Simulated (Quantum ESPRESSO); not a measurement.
CuO under changes of volume

One of the cells (12.473 Å³/atom); the others are scaled copies at fixed shape and fractional positions:

```
Cu O
1.0
     3.42205    0.00000    0.00000
     0.00000    3.42205    0.00000
     0.00000    0.00000    4.26046
Cu O
2 2
Direct
  0.00000 0.50000 0.00000
  0.50000 0.00000 0.50000
  0.00000 0.00000 0.25000
  0.00000 0.00000 0.75000
```

Measurements of this composition are mostly on another form, of space group No. 15.

| Property | Result |
| --- | --- |
| Program | Quantum ESPRESSO 7.5 |
| Functional | PBE |
| Potentials or basis | SSSP 1.3 efficiency PBE |
| Cutoff | 748 eV |
| Density cutoff | 5987 eV |
| k mesh | 8 × 8 × 6 |
| Occupations | fermi-dirac, width 0.05 eV |
| Spin | no spin polarisation |

```tsv
volume (Å³/atom)	energy over the lowest point (meV/atom)	pressure (GPa)
11.725	7.71	5.1
11.974	?	?
12.224	0.00	-0.6
12.473	2.39	-3.0
12.722	8.31	-5.2
12.972	17.39	-7.1
13.221	29.28	-8.8
```

**Question.** What does the run at 11.974 Å³/atom give?

**Answer.** Energy over the lowest point 1.61 meV/atom; pressure 2.1 GPa.

Worked out: A Birch-Murnaghan fit of order 3 (a polynomial in V^(-2/3)) to the other rows has its minimum at 12.19 Å³/atom with B0 = V·E''(V) = 127 GPa and B' = 4.7 at fixed shape and positions, which overstates the stiffness. It gives 1.62 meV/atom at 11.974 Å³/atom, against the run's 1.61, and -dE/dV = 2.4 GPa, against 2.1.

Energies are extrapolated to zero smearing.

Caveats: the run has no spin polarisation.

Cost: 7 timed runs behind this (PBE single point; inputs of 4 atoms) took 45 to 51 s of wall time each (median 49 s), on one thread of Arm Neoverse V2. Launch command: `OMP_NUM_THREADS=1 pw.x -in pw.in > pw.out`. The hosts were shared, so the times are rough.
